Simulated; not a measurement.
All numbers below come from an electronic-structure code, DFT PBE, scalar-relativistic, plane waves, PAW. All cells share a 420 eV cutoff and Γ-centred k meshes spaced about 0.3 Å⁻¹ or finer (0.25 for metals, 2π included). No spin polarisation.

All energies are static (0 K, no zero-point motion).

Two forms of ZnS4 were relaxed alike.

A.

```
Zn S
1.0
     4.24550    0.00000    0.00000
     0.00000    6.44548    0.00000
    -1.77780    0.00000    4.44142
Zn S
1 4
Direct
  0.50000 0.50000 0.00000
  0.31722 0.26067 0.29639
  0.31722 0.73933 0.29639
  0.68278 0.26067 0.70361
  0.68278 0.73933 0.70361
```

B.

```
Zn S
1.0
     2.71657   -4.27357    0.00000
     2.71657    4.27357    0.00000
    -0.41450    0.00000    5.18404
Zn S
1 4
Direct
  0.00000 0.00000 0.00000
  0.60109 0.60109 0.84422
  0.39891 0.39891 0.15578
  0.11747 0.88253 0.50000
  0.88253 0.11747 0.50000
```

Task: Which is lower in energy, and by how much?

Result: A is lower, by 59 meV/atom. A has space group P2/m (No. 10), 24.3 Å³/atom and no gap on its mesh; B has space group C2/m (No. 12), 24.1 Å³/atom and no gap. Counting S atoms around Zn (those within 1.25 times the shortest such distance or 1.15 times the sum of covalent radii, 1.27 where that leaves under three; a plus sign parts nearer from farther groups), A has Zn 4 and B has Zn 2+4. A and B both hold S–S pairs. Even the lower one lies +0.03 eV/atom against the reference forms of the elements (uncorrected), so neither is stable at this level. Both come from trial cells of a structure search, whose lowest cell (C2, 22.1 Å³/atom) lies 122 meV/atom below the lower of the two.

No dispersion correction is applied, so the spacing and binding between layers, chains or molecules are poorly described (P2/m, C2/m), and this can change margins and order among such cells. Cells relaxed within their symmetry can be saddle points. Some candidate types were left out of the draw beforehand, so a known form may be missing.

Cost: 3 of the runs behind this (PBE cell relaxation; inputs of 5 atoms) took 1.8 to 6 min of wall time each, on one thread of Arm Neoverse V1. Launch command: `dft run input.yaml --threads 1 --pin off --max-ram 2560MiB --backend cpu --events-out ev --progress --plain --runs-dir out`. The hosts were shared with other jobs. The program was a development build.
